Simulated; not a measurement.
All numbers below come from DFT PBE, scalar-relativistic, plane waves, PAW. Cutoff 420 eV, Γ-centred meshes of about 0.25 Å⁻¹ or finer for metals and 0.3 Å⁻¹ for insulators (2π included), Gaussian smearing. No spin polarisation.

Relaxed structures of Sn2Ge3, with energies over the first row. Coordination counts Ge atoms around Sn (those within 1.25 times the shortest such distance or 1.15 times the sum of covalent radii; a plus sign parts nearer from farther groups).

```csv
#,form,sites,V (Å³/atom),coordination,ΔE (meV/atom)
1,P-3m1,"Sn 2d; Ge 2d, 1a",24.4,Sn 3+4,0
2,I4_1/amd,"Sn 8e; Ge 8e, 4a",22.9,Sn 6,3
3,P-3m1,"Sn 2d; Ge 1a, 2d",23.6,Sn 3,14
4,P6_3/mmc,"Sn 4f; Ge 4f, 2d",24.7,Sn 7,26
5,P4mm,"Sn 2c; Ge 2c, 1a",25.7,Sn 1+2,67
```

A further structure, relaxed alike:

```cif
data_structure
_symmetry_space_group_name_H-M 'R-3m:H'
_symmetry_Int_Tables_number 166
_cell_length_a 4.0531
_cell_length_b 4.0531
_cell_length_c 25.0196
_cell_angle_alpha 90.000
_cell_angle_beta 90.000
_cell_angle_gamma 120.000
_cell_volume 355.94
loop_
_atom_site_label
_atom_site_type_symbol
_atom_site_symmetry_multiplicity
_atom_site_Wyckoff_symbol
_atom_site_fract_x
_atom_site_fract_y
_atom_site_fract_z
_atom_site_occupancy
Sn1 Sn 6 c 0.66667 0.33333 0.93424 1
Ge1 Ge 6 c 0.33333 0.66667 0.85636 1
Ge2 Ge 3 a 0.00000 0.00000 0.00000 1
```

Task: Place it among the others.

Result: It is the lowest, 20 meV/atom below row 1, with space group R-3m (No. 166) and 23.7 Å³/atom; it is of the tetradymite type. Counting Ge atoms around Sn, this cell has Sn 6 and row 1 has Sn 3+4. Sn is surrounded by 3 Ge at 2.86 Å and 3 Ge at 3.05 Å; Ge on a site of symmetry 3m has 3 Ge at 2.61 Å and 3 Sn at 3.05 Å; Ge on a site of symmetry -3m has 6 Sn at 2.86 Å.

Even the lowest cell shown lies +0.16 eV/atom against the elements' standard structures at this level. The k mesh leaves some 4 meV/atom of noise in the energy of each metallic cell. With atoms moved at random, the further cell came back. Row 1, row 2, row 3, row 4 and row 5 had no clear such test and can be saddle points. Some structure types and database cells were kept out of the candidates from the start, so a known form may be missing.

Run times: 6 of the runs behind this (PBE cell relaxation; inputs of 5 to 10 atoms) took 74 s to 7.2 min of wall time each (median 3.3 min), on one thread of Intel Xeon 6975P-C (Granite Rapids). Launch command: `dft run input.yaml --threads 1 --pin off --max-ram 2560MiB --backend cpu --events-out ev --progress --plain --runs-dir out`. The hosts were shared, and the program was a development build.
